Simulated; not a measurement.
# TePd (Pm-3m): a series of runs, part 2 of 2

## 4. Electric field gradients, PBE

input.yaml

```yaml
crystal:
  lattice:
    - [3.63109312, 0.0, 0.0]
    - [0.0, 3.63109312, 0.0]
    - [0.0, 0.0, 3.63109312]
  atoms:
    - { symbol: Pd, position: [0.0, 0.0, 0.0] }
    - { symbol: Te, position: [0.5, 0.5, 0.5] }
kpoints:
  mp_grid: { grid: [7, 7, 7] }
scf:
  occupations: { method: fermi_dirac, width: 0.05 }
hamiltonian:
  xc: pbe
  pseudopotentials: { kind: all_electron, datasets: crystal }
output:
  forces: true
  stress: true
  eigenvalues: true
  efg: {}
```

Potentials or basis: all-electron PAW datasets made for the crystal.

Command:

```sh
> dft run input.yaml --threads 1 --pin off --max-ram 3072MiB --backend cpu --events-out ev --progress --plain --runs-dir out
```

Log:

```text
Warning: RAYON_NUM_THREADS=1 ignored (pool sized by the plan → 1); use --threads N
hamiltonian.pseudopotentials.datasets: crystal makes datasets for this crystal and solves the spheres of its atoms anew in each pass: cutoff 240.0 eV, the density's 960.0 eV; for an error of 0.50 meV an atom under PBE, 1.0 meV for the cell; an energy difference from a run of another recipe may be off by several times the error for the cell, under r2SCAN by more, where some 0.1 meV an atom stays at smaller errors; Pd in spheres of 1.376 Å, 10 of its electrons in bands, 8 on its site; Te in spheres of 1.376 Å, 6 of its electrons in bands, 10 on its site; only band paths and densities of states list, in semicore columns, the levels of the semicore shells that are solved separately: 4s of Pd, 4p of Pd, 4d of Te
Pd, Te: output.efg is read without spin–orbit coupling, which moves field gradients at and beside such atoms by some per cent and up to a factor of two; PAW files take it under magnetization.noncollinear and magnetization.spin_orbit
Engine: dft, x86_64-unknown-linux-gnu
Pseudopotentials: kind: all_electron
Pseudopotential: Pd, paw, valence charge 18, recommended cutoff 240 eV (normal), crystal/all_electron/pbe/scalar/gaussian/Pd, Koelling and Harmon's equation, gaussian nucleus
Pseudopotential: Te, paw, valence charge 16, recommended cutoff 240 eV (normal), crystal/all_electron/pbe/scalar/gaussian/Te, Koelling and Harmon's equation, gaussian nucleus
[... 64 lines left out ...]
--- Stress (GPa, compression-positive) ---
      -10.494585       0.000000       0.000000
       -0.000000     -10.494585       0.000000
        0.000000       0.000000     -10.494585
  P = ⅓ Tr σ = -10.4946 GPa (-104.946 kbar)
  It holds what live shells' own plane waves past their cutoff add
--- PAW observables at the nuclei: V_zz in 10²¹ V/m², potentials from the cell's mean, atoms counted from 1 ---
  atom   1  Pd V_zz =    +0.000000   η = 0.0000   by run symmetry: forbidden
            electrostatic potential = -7248.850998 V   contact ρ = 865614.885929 e/Å³
  atom   2  Te V_zz =    +0.000000   η = 0.0000   by run symmetry: forbidden
            electrostatic potential = -8650.570828 V   contact ρ = 1468639.716266 e/Å³
--- Band table (eV; the first three rows and the last of 20) ---
  k-point 0: bands = ["1.7936", "11.6547", "11.6547", "12.6202", "12.6202", "12.6202", "13.7889", "13.7889", "13.7889", "15.9314"]
  k-point 1: bands = ["1.9539", "11.2817", "11.6919", "12.2900", "12.2900", "12.6272", "12.8698", "14.3022", "14.3022", "16.9642"]
  k-point 2: bands = ["2.3719", "9.7741", "11.7780", "11.8639", "11.8639", "12.6431", "12.8280", "15.2282", "15.2282", "17.9805"]
  k-point 19: bands = ["4.3984", "9.7935", "9.7935", "10.0417", "12.9780", "12.9780", "13.9403", "14.6730", "14.6730", "16.8818"]
```

Wall time 2.8 s (1 thread of Intel Xeon 6975P-C (Granite Rapids), shared host); peak memory 0.48 GiB.

Results:

```yaml
Free_energy: -322190.9919 eV
Pressure: -10.5 GPa
Band_gap_on_the_k_mesh: none (metal or under the smearing width)
```

Spin-orbit coupling is left out, which matters for the levels of Te.

## 5. Density of states, PBE

Edit input.yaml of step 4 so:

```diff
@@ -19,2 +19,4 @@
   eigenvalues: true
-  efg: {}
+  dos: { projected: false, de: 0.2, e_range: [-20, 10] }
+  elf: true
+  volumetric_format: npy
```

Potentials or basis: all-electron PAW datasets made for the crystal.

Command:

```sh
> dft run input.yaml --threads 1 --pin off --max-ram 3072MiB --backend cpu --events-out ev --progress --plain --runs-dir out
```

Log:

```text
Warning: RAYON_NUM_THREADS=1 ignored (pool sized by the plan → 1); use --threads N
hamiltonian.pseudopotentials.datasets: crystal makes datasets for this crystal and solves the spheres of its atoms anew in each pass: cutoff 240.0 eV, the density's 960.0 eV; for an error of 0.50 meV an atom under PBE, 1.0 meV for the cell; an energy difference from a run of another recipe may be off by several times the error for the cell, under r2SCAN by more, where some 0.1 meV an atom stays at smaller errors; Pd in spheres of 1.376 Å, 10 of its electrons in bands, 8 on its site; Te in spheres of 1.376 Å, 6 of its electrons in bands, 10 on its site; only band paths and densities of states list, in semicore columns, the levels of the semicore shells that are solved separately: 4s of Pd, 4p of Pd, 4d of Te
[... 9 set-up lines as earlier in the session ...]
Crystal: 2 atoms, lattice volume = 47.875 Å³
Basis set: ecut = 240 eV, 437 PW (Γ), exchange–correlation on 40×40×40 points (8 copies of the dense FFT grid, shifted against one another)
Bands: 12, of which v1, the nominal top of the filled ones, is band 8 counted from 1 (7 counted from 0)
[... 2 set-up lines as earlier in the session ...]
k-points: 20 of 343
[... 8 set-up lines as earlier in the session ...]
iter 1 solved again at ethr=1.31e-3 eV; its pass at ethr=1.00e-1 eV (dr2=2.10e-1 eV) is discarded
SCF iter   1: F=—  HF=-322191.050383 eV  |F-HF|=—  |Δ(HF+E_count)|=         —  Δρ=1.69e-2  dr2=1.72e-1  ethr=1.31e-3  ⟨swp⟩=4.8  Hψ=1602  notcnv=0
preconditioner: auto → none  [metal: Δε(μ)=0.027 eV  Ē_g=7.765 eV  σ=0.050 eV  W_gap=0.13  n_scr=6 (ndim 8)  ℏωp=21.5 eV  f_vac=0.000  D(μ)=1.52/eV (n_scr^D=6)  sad-step TF]
SCF iter   2: F=—  HF=-322191.008682 eV  |F-HF|=—  |Δ(HF+E_count)|=   4.17e-2  Δρ=9.83e-3  dr2=6.33e-2  ethr=1.07e-3  ⟨swp⟩=2.1  Hψ=478  notcnv=0  defer=2
SCF iter   3: F=—  HF=-322190.993705 eV  |F-HF|=—  |Δ(HF+E_count)|=   1.50e-2  Δρ=4.38e-3  dr2=1.55e-2  ethr=3.95e-4  ⟨swp⟩=3.1  Hψ=713  notcnv=0
SCF iter   4: F=—  HF=-322190.994170 eV  |F-HF|=—  |Δ(HF+E_count)|=   4.65e-4  Δρ=5.54e-3  dr2=2.21e-2  ethr=9.67e-5  ⟨swp⟩=3.0  Hψ=587  notcnv=0
iter 5 solved again at ethr=6.57e-6 eV; its pass at ethr=9.67e-5 eV (dr2=1.05e-3 eV) is discarded
SCF iter   5: F=—  HF=-322190.992111 eV  |F-HF|=—  |Δ(HF+E_count)|=   2.06e-3  Δρ=1.19e-3  dr2=1.01e-3  ethr=6.57e-6  ⟨swp⟩=2.0  Hψ=962  notcnv=0
SCF iter   6: F=—  HF=-322190.991948 eV  |F-HF|=—  |Δ(HF+E_count)|=   1.63e-4  Δρ=2.85e-4  dr2=5.66e-5  ethr=6.34e-6  ⟨swp⟩=2.0  Hψ=408  notcnv=0
SCF iter   7: F=—  HF=-322190.991933 eV  |F-HF|=—  |Δ(HF+E_count)|=   1.50e-5  Δρ=9.94e-5  dr2=4.18e-6  ethr=3.54e-7  ⟨swp⟩=3.0  Hψ=503  notcnv=0
SCF iter   8: F=—  HF=-322190.991932 eV  |F-HF|=—  |Δ(HF+E_count)|=   9.40e-7  Δρ=1.27e-5  dr2=1.15e-7  ethr=2.61e-8  ⟨swp⟩=3.0  Hψ=462  notcnv=0
SCF iter   9: F=-322190.991932 eV  HF=-322190.991932 eV  |F-HF|=1.12e-8  |Δ(HF+E_count)|=   2.78e-8  Δρ=4.54e-6  dr2=1.57e-8  ethr=7.16e-10  ⟨swp⟩=3.0  Hψ=535  notcnv=0
SCF 1 converged in 9 iterations: F = -322190.991931 eV  dr2 = 1.57e-8
  Residual-converged pass: ⟨swp⟩=3.2  Hψ=533  notcnv=0  max |occ|·‖R‖ = 5.3e-6 eV (tolerance 5.3e-6 eV)  dr2=1.61e-8  dr2_onsite=6.72e-9  max |Δocc| = 5.3e-10
SCF converged after 9 iterations
Free energy (F): -322190.991931 eV
Harris-Foulkes:  -322190.991931 eV  (|F-HF|=1.12e-8)
Internal energy: -322190.979824 eV  (E = F + TS)
E sigma→0 (E₀):  -322190.985878 eV
Entropy (-TS):   -0.012107 eV (-6.054 meV/atom)
Past the cutoff: the bands carry plane waves up to 1.75 times it, of which those up to 1.5 times it add -0.000305 eV an atom, each by itself; the spheres take 0.000368 eV an atom off the energy for waves past 1.75 times it
By the cutoff:   a pressure is off by up to 0.007 GPa (1.2 times the spheres' own share and the shells' term, over an atom's volume, and 0.004 GPa: a bound that held against runs at twice the plane waves)
Past the cutoffs: a stress includes 0.0030 GPa for waves and charges beyond them, in addition to the slope of what the spheres take
In the spheres:  the bands' charges fall short by 4.5e-7 e at most (sound up to 1e-3), those of shells solved beside the bands by 3.5e-7 e (sound up to 5e-4)
Fermi energy:    14.653191 eV
--- Per-component energies (eV) ---
  E_band       = 173.724754
  E_kinetic    = 202.987499
  E_local      = -2995.604620  (includes V_loc(G=0)·N_el)
  E_nonlocal   = 256.425443
  E_hartree    = 1503.125218
  E_xc         = -151.126887
  E_vxc        = -167.038494  (∫ρ·V_xc dr)
  E_paw        = -326254.034622  (= ΣΔE_a)
  E_vpaw       = -9555.449102  (= ΣTr[D̂ρ^β])
  E_ewald      = -4178.898487
  E_smearing   = -0.012107  (= −TS)
  E_closure    = 9426.146631  (closes the sum)
  Σ components = -322190.991931   (vs F -322190.991931, Δ=0.00e0)
  The terms above E_closure are by the made datasets' own strengths, without shells solved beside the bands.
--- Forces (eV/Å), atoms counted from 1 ---
  atom   1  Pd    -0.00000000     0.00000000    -0.00000000
  atom   2  Te    -0.00000000     0.00000000    -0.00000000
  max |Σ_I F_I| component: 6.75e-30 eV/Å
--- Stress (GPa, compression-positive) ---
      -10.494585       0.000000       0.000000
       -0.000000     -10.494585       0.000000
        0.000000       0.000000     -10.494585
  P = ⅓ Tr σ = -10.4946 GPa (-104.946 kbar)
  It holds what live shells' own plane waves past their cutoff add
--- Band table (eV; the first three rows and the last of 20) ---
  k-point 0: bands = ["1.7936", "11.6547", "11.6547", "12.6202", "12.6202", "12.6202", "13.7889", "13.7889", "13.7889", "15.9314"]
  k-point 1: bands = ["1.9539", "11.2817", "11.6919", "12.2900", "12.2900", "12.6272", "12.8698", "14.3022", "14.3022", "16.9642"]
  k-point 2: bands = ["2.3719", "9.7741", "11.7780", "11.8639", "11.8639", "12.6431", "12.8280", "15.2282", "15.2282", "17.9805"]
  k-point 19: bands = ["4.3984", "9.7935", "9.7935", "10.0417", "12.9780", "12.9780", "13.9403", "14.6730", "14.6730", "16.8818"]
```

dos.tsv:

```text
# E-E_F[eV]	g_bin_mean(E)[states/eV]	N(E)	semicore_g_bin_mean(E)[states/eV]	semicore_N(E)
# format = dft-dos/2
# fermi_ev = 14.653191
# fermi_mp_grid = 7 7 7
# fermi_mp_shift = 0 0 0
[... 4 lines left out ...]
-20.000000	0.000000e0	0.000000e0	0.000000e0	1.800000e1
-19.800000	0.000000e0	0.000000e0	0.000000e0	1.800000e1
-19.600000	0.000000e0	0.000000e0	0.000000e0	1.800000e1
-19.400000	0.000000e0	0.000000e0	0.000000e0	1.800000e1
-19.200000	0.000000e0	0.000000e0	0.000000e0	1.800000e1
-19.000000	0.000000e0	0.000000e0	0.000000e0	1.800000e1
[... 143 lines left out ...]
9.800000	0.000000e0	2.400000e1	0.000000e0	1.800000e1
10.000000	0.000000e0	2.400000e1	0.000000e0	1.800000e1
```

Run time: 3 s. Hardware: 1 thread of Intel Xeon 6975P-C (Granite Rapids), shared host; peak memory 0.48 GiB.

What came out:

| Property | Result |
| --- | --- |
| Free energy | -322190.9919 eV |
| Pressure | -10.5 GPa |
| Band gap on the k mesh | none (metal or under the smearing width) |

States per cell in windows of 0.5 eV (zero at the Fermi level; states under -8 eV left out):
| from (eV) | total |
| --- | --- |
| -8.0 | 0.00 |
| -7.5 | 0.00 |
| -7.0 | 0.00 |
| -6.5 | 0.01 |
| -6.0 | 0.19 |
| -5.5 | 0.49 |
| -5.0 | 1.19 |
| -4.5 | 0.77 |
| -4.0 | 0.78 |
| -3.5 | 1.02 |
| -3.0 | 2.53 |
| -2.5 | 2.75 |
| -2.0 | 2.20 |
| -1.5 | 1.04 |
| -1.0 | 0.71 |
| -0.5 | 0.40 |
| 0.0 | 0.82 |
| 0.5 | 0.90 |
| 1.0 | 0.34 |
| 1.5 | 0.25 |
| 2.0 | 0.32 |
| 2.5 | 0.31 |
| 3.0 | 0.33 |
| 3.5 | 0.50 |
| 4.0 | 0.47 |
| 4.5 | 0.16 |
| 5.0 | 0.24 |
| 5.5 | 0.72 |
| 6.0 | 0.77 |
| 6.5 | 0.66 |
| 7.0 | 0.70 |
| 7.5 | 0.29 |

Caveat: the program warned that the printed levels may be off, so bands, gaps and densities of states are rough. The run has no spin-orbit coupling, so splittings on Te are missing.

## 6. The runs side by side

| task | potentials or basis | cutoff (eV) | empty bands summed for spectra up to | optics k mesh | broadening | basis error allowed | gap on the mesh (eV) | pressure (GPa) |
| --- | --- | --- | --- | --- | --- | --- | --- | --- |
| density of states | all-electron PAW datasets made for the crystal | 240 | - | - | - | - | none | -10.5 |
| optical spectrum | all-electron LAPW, scalar-relativistic | 174 | 8 eV | 8 × 8 × 8 | 0.1 eV | 0.002 eV/atom | none | - |
| electric field gradients | all-electron PAW datasets made for the crystal | 240 | - | - | - | - | none | -10.5 |

Alike in all rows: level PBE; no spin polarisation; cell as given; k mesh 7 × 7 × 7; smearing fermi-dirac 0.05 eV.

Caveats: the program warned that the printed levels may be off, so bands, gaps and densities of states are rough (some runs); local fields and the highest empty bands are left out, which lowers the real part by some percent in wide-gap crystals (some runs); spectra need much finer meshes, so this one isn't converged (some runs); independent-particle spectra lack excitons (some runs); the intraband (Drude) part of a metal's response may be missing (some runs).

Compare energies only between runs with the same functional and basis.
